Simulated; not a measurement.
Level of theory: DFT PBE, scalar-relativistic, plane waves, PAW. All cells share a 420 eV cutoff and Γ-centred k meshes spaced at most about 0.3 Å⁻¹ (2π included). No spin polarisation.

All energies are static (0 K, no zero-point motion).

Compare these two cells of CaPtCl6, each relaxed at this level.

A.

```
CELL_PARAMETERS angstrom
0.00000 5.07905 5.07905
5.07905 0.00000 5.07905
5.07905 5.07905 0.00000
ATOMIC_POSITIONS crystal
Ca 0.50000 0.50000 0.50000
Pt 0.00000 0.00000 0.00000
Cl 0.76967 0.23033 0.23033
Cl 0.23033 0.76967 0.76967
Cl 0.23033 0.76967 0.23033
Cl 0.76967 0.23033 0.76967
Cl 0.23033 0.23033 0.76967
Cl 0.76967 0.76967 0.23033
```

B.

```
CELL_PARAMETERS angstrom
3.18716 1.84011 5.82769
-3.18716 1.84011 5.82769
0.00000 -3.68021 5.82769
ATOMIC_POSITIONS crystal
Ca 0.50000 0.50000 0.50000
Pt 0.00000 0.00000 0.00000
Cl 0.05493 0.38957 0.78744
Cl 0.94507 0.61043 0.21256
Cl 0.38957 0.78744 0.05493
Cl 0.61043 0.21256 0.94507
Cl 0.21256 0.94507 0.61043
Cl 0.78744 0.05493 0.38957
```

Question: Which is lower in energy, and by how much?

Answer: B is lower, by 128 meV/atom. A has space group Fm-3m (No. 225), 32.8 Å³/atom and a gap of 1.15 eV on its mesh; B has space group R-3 (No. 148), 25.6 Å³/atom and a gap of 1.67 eV. Counting Cl atoms around Ca and Pt (those within 1.25 times the shortest such distance or 1.15 times the sum of covalent radii), A and B both have Ca 6, Pt 6. The denser one is the lower, and pressure would at first widen the difference. Origin: A, invented; B, invented, then shaken at random and relaxed again. Shaken at random and relaxed again, A falls into B, 128 meV/atom lower, so it is a saddle point or a shallow minimum.

Spin–orbit coupling, which can matter for Pt, is left out. Kohn–Sham gaps at this level usually fall short of measured ones. Cells without such a test can be saddle points.
